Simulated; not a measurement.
## Two states of CrCdF6

```xyz
8
Lattice="2.5117 4.3433 0.0030 -2.5063 4.3402 -0.0011 0.0020 -2.8935 4.5647" Properties=species:S:1:pos:R:3 pbc="T T T"
Cd   -0.2252    2.8553    2.2478
Cr    0.0110    0.0858    0.0425
F    -1.0577    1.4070    3.6930
F     1.8927    2.7201    3.4445
F    -0.8286    4.4695    3.5499
F     1.1383    4.4176    0.9466
F    -1.7834    2.9398    1.1132
F     0.9284    1.4189    1.0254
```

Method: r2SCAN; PAW, plane waves to 500 eV, 4×4×4 (shifted by 0.5, 0, 0 steps) mesh, fermi-dirac occupations (width 0.1 eV), atoms fixed.

State A: no moments (no spin polarisation). State B: Cr2 up (collinear spin).

Q: Compare the two self-consistent states.

A: State B is lower by 198.1 meV an atom at zero smearing; in free energy at this smearing B lies -179.5 meV an atom from A.

```csv
state,free energy (meV/atom),largest moment in a small sphere (μB),net moment (μB/cell),gap on mesh (eV),pressure (GPa),largest force (eV/Å)
A,179.5,0.00,0.00,0.07 (under the smearing),7.8,3.59
B,0.0,1.48,2.00,0.79,8.5,4.10
```

Origin: a strained cell with displaced atoms, so it need not be a known compound. Caveats: an odd or shifted mesh can miss the band edges, so this level's true gap may be smaller; atoms or cell far from equilibrium; the Fermi level lies in a narrow band between gaps, which spin or distortion may split; the k mesh is coarse if the cell is a metal.

Timing: of two timed runs behind this (inputs of 8 atoms), the shorter needed 1.8 min of wall time and the longer 3.2 min, on one thread (processor not recorded). The program was a development build.
